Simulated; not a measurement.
# Ni, bcc: geometry optimisation

The calculation used DFT, LDA (PW92), plane waves (420 eV) with PAW, scalar-relativistic. (PAW data from PBE, frozen cores regenerated.)

k-point mesh 16×16×16, Fermi-Dirac smearing 0.1 eV, no spin polarisation. Cell and atoms relax.

Starting structure:

```cif
data_structure
_symmetry_space_group_name_H-M 'P 1'
_symmetry_Int_Tables_number 1
_cell_length_a 2.4222
_cell_length_b 2.4222
_cell_length_c 2.4222
_cell_angle_alpha 109.471
_cell_angle_beta 109.471
_cell_angle_gamma 109.471
_cell_volume 10.94
loop_
_atom_site_label
_atom_site_type_symbol
_atom_site_fract_x
_atom_site_fract_y
_atom_site_fract_z
_atom_site_occupancy
Ni1 Ni 0.00000 0.00000 0.00000 1
```

Question: The pressure at the start is -17.0 GPa. By how much does the volume change?

Answer: From 10.94 to 10.07 Å³ per atom, -8.0 %. The final cell has a = 2.721 Å.

Question: How much energy does the relaxation gain?

Answer: 50.3 meV per atom.

Path of the relaxation (the plane waves are chosen anew near the end, which can shift the energy a little):

```tsv
step	E − E(final) (meV/atom)	V (Å³/atom)	P (GPa)	max force (eV/Å)
0	50.32	10.940	-17.03	0.000
1	11.39	10.469	-8.92	0.000
2	-0.14	9.997	1.80	0.000
3	-0.49	10.073	-0.14	0.000
4	-0.49	10.068	0.00	0.000
5	0.00	10.068	0.00	0.000
```

Spin polarisation is off here; a magnetic state may lie lower.

Cost: the run behind this needed 4.2 s of wall time on 2 threads of Arm Neoverse V2. The host was shared, so the time is rough. The program was a development build.
